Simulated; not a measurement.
# MoSe2: a single-point run

Aim: a sound single-point run of MoSe2. The structure is shown as the input types it. The cell is built on a prototype (3R-MoS2 type) and needn't be the phase found in nature.

Method: density functional or hybrid calculation with the settings of its input, plane waves (as first typed).

3 further runs of the same task are left out: 3 that didn't finish.

**1. The structure to begin with**

It takes space group R3m (No. 160, trigonal). Conventional cell: a = 3.308 Å, b = 3.308 Å, c = 19.599 Å, α = 90.00°, β = 90.00°, γ = 120.00°. Around Mo (site symmetry 3m) lie 6 Se at 2.53 Å. Around Se (site symmetry 3m) lie 3 Mo at 2.53 Å.

As a file:

```
Mo Se
1.0
     1.65416    0.95503    6.53312
    -1.65416    0.95503    6.53312
     0.00000   -1.91005    6.53312
Mo Se
1 2
Cartesian
  0.0000 0.0000 -0.0004
  0.0000 0.0000 8.1892
  0.0000 0.0000 4.8775
```

**2. Input and run**

Input file input.yaml:

```yaml
crystal:
  lattice:
    - [1.6541560074, 0.9550274162, 6.5331238328]
    - [-1.6541560074, 0.9550274162, 6.5331238328]
    - [0.0, -1.9100548323, 6.5331238328]
  atoms:
    - { symbol: Mo, position: [-2.18109e-05, -2.18109e-05, -2.18109e-05] }
    - { symbol: Se, position: [0.4178292499, 0.4178292499, 0.4178292499] }
    - { symbol: Se, position: [0.2488592276, 0.2488592276, 0.2488592276] }
kpoints:
  mp_grid: { grid: [6, 6, 6] }
hamiltonian:
  xc: pbesol
scf:
  occupations: { method: fixed }
  n_extra_bands: 4
  max_iter: 77
output:
  forces: true
  stress: true
  eigenvalues: true
basis:
  ecutwfc: 120
```

The run is started by

```sh
> dft run input.yaml --threads 4 --pin off --max-ram 3686MiB --backend cpu --events-out ev --progress --plain --runs-dir out
```

**Question.** How will this run end, and is anything wrong with its input?

This run ends as converged, with warnings (cutoff below recommended). It gives a pressure of -30 GPa, which is large.

In the input, basis.ecutwfc is 120. The basis cutoff is far too low: the plane waves can't represent the orbitals near the cores. The potentials' recommended cutoff is 420 eV.

Run again and compare: delete basis.ecutwfc (the default then holds).

Of two timed runs behind this (inputs of 3 atoms), the shorter took 1.4 s of wall time and the longer 2.9 s, on 4 threads (processor not recorded). Among them: PBEsol single point, 2.9 s. The program was a development build.
